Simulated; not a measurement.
# Relaxing niobium (A15)

The calculation used an electronic-structure code, DFT, r2SCAN, plane waves (500 eV) with PAW, scalar-relativistic. The PAW files were generated under PBE, with cores re-solved for the functional.

k-point mesh 5×5×5, Fermi-Dirac smearing 0.1 eV, no spin polarisation. Cell and atoms relax.

Starting structure:

```cif
data_structure
_symmetry_space_group_name_H-M 'P 1'
_symmetry_Int_Tables_number 1
_cell_length_a 5.2391
_cell_length_b 5.2391
_cell_length_c 5.2391
_cell_angle_alpha 90.000
_cell_angle_beta 90.000
_cell_angle_gamma 90.000
_cell_volume 143.80
loop_
_atom_site_label
_atom_site_type_symbol
_atom_site_fract_x
_atom_site_fract_y
_atom_site_fract_z
_atom_site_occupancy
Nb1 Nb 0.00000 0.00000 0.00000 1
Nb2 Nb 0.50000 0.50000 0.50000 1
Nb3 Nb 0.25000 0.00000 0.50000 1
Nb4 Nb 0.75000 0.00000 0.50000 1
Nb5 Nb 0.50000 0.25000 0.00000 1
Nb6 Nb 0.50000 0.75000 0.00000 1
Nb7 Nb 0.00000 0.50000 0.25000 1
Nb8 Nb 0.00000 0.50000 0.75000 1
```

What cell does the relaxation end in?

Pm-3n with a = 5.292 Å; 18.52 Å³ per atom against 17.98 at the start (3.1 %).

How much energy does the relaxation gain?

9.0 meV per atom.

Path of the relaxation (the plane waves are chosen anew near the end, which can shift the energy a little):

```csv
step,E − E(final) (meV/atom),V (Å³/atom),P (GPa),max force (eV/Å)
0,8.99,17.975,5.38,0.000
1,0.47,18.582,-0.55,0.000
2,0.33,18.524,-0.02,0.000
3,0.00,18.524,-0.01,0.000
```

Run time: the r2SCAN relaxation behind this (8 atoms in its input) took 76 s (wall time) on 2 threads (processor not recorded). The program was a development build.
